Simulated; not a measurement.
Input

```yaml
crystal:
  lattice:
    - [2.5919480104, 0.0, 0.0]
    - [0.0, 2.5919480104, 0.0]
    - [0.0, 0.0, 2.5919480104]
  atoms:
    - { symbol: Mo, position: [0.0, 0.0, 0.0] }
hamiltonian:
  xc: r2scan
  pseudopotentials:
    kind: paw_fr
    paw:
      Mo: "pseudopotentials/Mo.paw"
basis:
  ecutwfc: 500
  fft_grid_basis: typed
kpoints:
  mp_grid: { grid: [12, 12, 12], shift: [0, 0, 0] }
magnetization:
  noncollinear: true
  spin_orbit: true
scf:
  occupations: { method: fermi_dirac, width: 0.1 }
```

and its output:

```
Engine: dft, x86_64-unknown-linux-gnu
Pseudopotentials: kind: paw_fr
Pseudopotential: Mo, paw_fr, valence charge 14, recommended cutoff 500 eV (meta_gga) 
Functional definition: r2SCAN
  parameter k0 = 0.174
  parameter k1 = 0.065
  parameter a1 = 4.9479
  exchange = r2scan_x(k0 = k0, k1 = k1, a1 = a1)
  correlation = r2scan_c
non-collinear run that drives no moment, with spin-orbit: no starting moment large enough to seed its density (crystal.atoms[].spin), no starting occupations that ask for one, no magnetisation constraint and no magnetic field, so the semilocal B_xc is pinned to zero
Crystal: 1 atoms, lattice volume = 17.413 Å³
Basis set: ecut = 500 eV, 461 PW (Γ), exchange–correlation on 80×80×80 points (64 copies of the dense FFT grid, shifted against one another)
Bands: 22, of which v1, the nominal top of the filled ones, is band 14 counted from 1 (13 counted from 0)
Symmetry: 48 space group operations + 48 with time reversal
Magnetic group: BNS 221.93 (UNI 1595), of the structure as read, at distance tolerance 2.6e-5 Å
k-points: 84 of 1728
Projection manifold: j_resolved (fully-relativistic pseudo-atomic orbitals)
Non-local potential: Mo, projectors of the file, l = 0: 3, l = 1: 4, l = 2: 4, l = 3: 2
PAW form: soft (Blöchl's): semilocal exchange-correlation on the pseudo side does not see the compensation charge
PAW frozen core: Mo, regenerated for the run's functional (the file was generated under x = pbe(κ = 0.804, μ = 0.2195149727645171), c = pbe(β = 0.06672455060314922))
PAW one-centre angular grid: Mo, 590 points (default); XC on 224 Gauss nodes
Initial density: superposition of atomic densities (chi_scale 0.1, normalization cell)
Initial wavefunctions: pseudopotential atomic-orbital guess
Functional: x = r2scan, c = r2scan; τ floored in thin density (d = 2e-4 eV/Å³)
SCF iter   1: F=—  HF=-4960.893158 eV  |F-HF|=—  |Δ(HF+E_count)|=         —  Δρ=8.47e-2  dr2=1.15e0  dr2_τ=1.21e-2  dr2_m=0.00e0 (ungated)  ethr=3.10e-3  |M|=0.00e0 ∫|m|=0.00e0 μB  |m|>n=0.0e0 m-floor=0.0e0 τ_xc=0.0e0  β_m=0.30  ⟨swp⟩=7.0  Hψ=5055  notcnv=0  defer=12
SCF iter   2: F=—  HF=-4960.730218 eV  |F-HF|=—  |Δ(HF+E_count)|=   1.63e-1  Δρ=6.15e-2  dr2=5.79e-1  dr2_τ=3.98e-3  dr2_m=0.00e0 (ungated)  ethr=3.10e-3  |M|=0.00e0 ∫|m|=0.00e0 μB  |m|>n=0.0e0 m-floor=0.0e0 τ_xc=0.0e0  β_m=0.65  ⟨swp⟩=2.0  Hψ=1518  notcnv=0  defer=88
SCF iter   3: F=—  HF=-4960.665937 eV  |F-HF|=—  |Δ(HF+E_count)|=   6.43e-2  Δρ=7.65e-3  dr2=7.18e-3  dr2_τ=1.19e-4  dr2_m=0.00e0 (ungated)  ethr=3.10e-3  |M|=0.00e0 ∫|m|=0.00e0 μB  |m|>n=0.0e0 m-floor=0.0e0 τ_xc=0.0e0  β_m=0.79  ⟨swp⟩=2.4  Hψ=1694  notcnv=0  defer=88
SCF iter   4: F=—  HF=-4960.669954 eV  |F-HF|=—  |Δ(HF+E_count)|=   4.02e-3  Δρ=1.56e-3  dr2=4.19e-4  dr2_τ=1.05e-5  dr2_m=0.00e0 (ungated)  ethr=5.13e-5  |M|=0.00e0 ∫|m|=0.00e0 μB  |m|>n=0.0e0 m-floor=0.0e0 τ_xc=0.0e0  β_m=0.79  ⟨swp⟩=2.4  Hψ=1774  notcnv=0  defer=84
SCF iter   5: F=—  HF=-4960.669958 eV  |F-HF|=—  |Δ(HF+E_count)|=   3.90e-6  Δρ=2.61e-4  dr2=4.65e-6  dr2_τ=1.59e-7  dr2_m=0.00e0 (ungated)  ethr=2.99e-6  |M|=0.00e0 ∫|m|=0.00e0 μB  |m|>n=0.0e0 m-floor=0.0e0 τ_xc=0.0e0  β_m=0.90  ⟨swp⟩=2.6  Hψ=1423  notcnv=0  defer=84
SCF iter   6: F=—  HF=-4960.669974 eV  |F-HF|=—  |Δ(HF+E_count)|=   1.54e-5  Δρ=3.19e-5  dr2=1.04e-7  dr2_τ=1.48e-9  dr2_m=0.00e0 (ungated)  ethr=3.32e-8  |M|=0.00e0 ∫|m|=0.00e0 μB  |m|>n=0.0e0 m-floor=0.0e0 τ_xc=0.0e0  β_m=0.95  ⟨swp⟩=2.0  Hψ=1401  notcnv=0  defer=84
SCF iter   7: F=-4960.669974 eV  HF=-4960.669974 eV  |F-HF|=1.06e-9  |Δ(HF+E_count)|=   3.39e-7  Δρ=5.00e-6  dr2=5.35e-9  dr2_τ=8.96e-11  dr2_m=0.00e0 (ungated)  ethr=7.14e-10  |M|=0.00e0 ∫|m|=0.00e0 μB  |m|>n=0.0e0 m-floor=0.0e0 τ_xc=0.0e0  ⟨swp⟩=2.9  Hψ=1967  notcnv=0
SCF 1 converged in 7 iterations: F = -4960.669974 eV  dr2 = 5.35e-9
SCF converged after 7 iterations
Magnetization: |M| = 0.0000 μB,  M = (+0.0000, +0.0000, +0.0000) μB
Absolute magnetization: 0.0000 μB (∫|m|)
  site 0: m = (+0.0000, +0.0000, +0.0000) μB, |m| = 0.0000 μB  (R = 1.07 Å)
Free energy (F): -4960.669974 eV
Harris-Foulkes:  -4960.669974 eV  (|F-HF|=1.06e-9)
Internal energy: -4960.642243 eV  (E = F + TS)
E sigma→0 (E₀):  -4960.656109 eV
Entropy (-TS):   -0.027731 eV (-27.731 meV/atom)
Fermi energy:    18.398799 eV
--- Per-component energies (eV) ---
  E_band       = -100.643662
  E_kinetic    = 440.620360
  E_local      = -919.919029  (includes V_loc(G=0)·N_el)
  E_nonlocal   = 144.336450
  E_hartree    = 309.058482
  E_xc         = -177.717260
  E_vxc        = -255.276077  (∫ρ·V_xc dr)
  E_paw        = -3212.056130  (= ΣΔE_a)
  E_vpaw       = -145.581259  (= ΣTr[D̂ρ^β])
  E_aug_tail   = 0.000005  (compensation charges beyond the density's cutoff)
  E_vtau       = 17.056641  (kinetic-family band-sum trace: ∫τ·v_τ [+ j·A + Jᵃ·Aᵃ] dr)
  E_ewald      = -1544.743803
  E_core_change = -0.221318  (= ΣΔE_core)
  E_smearing   = -0.027731  (= −TS)
  E_closure    = -0.000000  (closes the sum)
  Σ components = -4960.669974   (vs F -4960.669974, Δ=0.00e0)
```

Command:

```sh
dft run input.yaml --threads 1 --pin off --max-ram 3584MiB --backend cpu --events-out ev --progress --plain --runs-dir out
```

On 1 thread of Intel(R) Xeon(R) Platinum 8259CL CPU @ 2.50GHz (Skylake/Cascade Lake) (shared host) this took about 14 s of wall time and 13 s of CPU time.
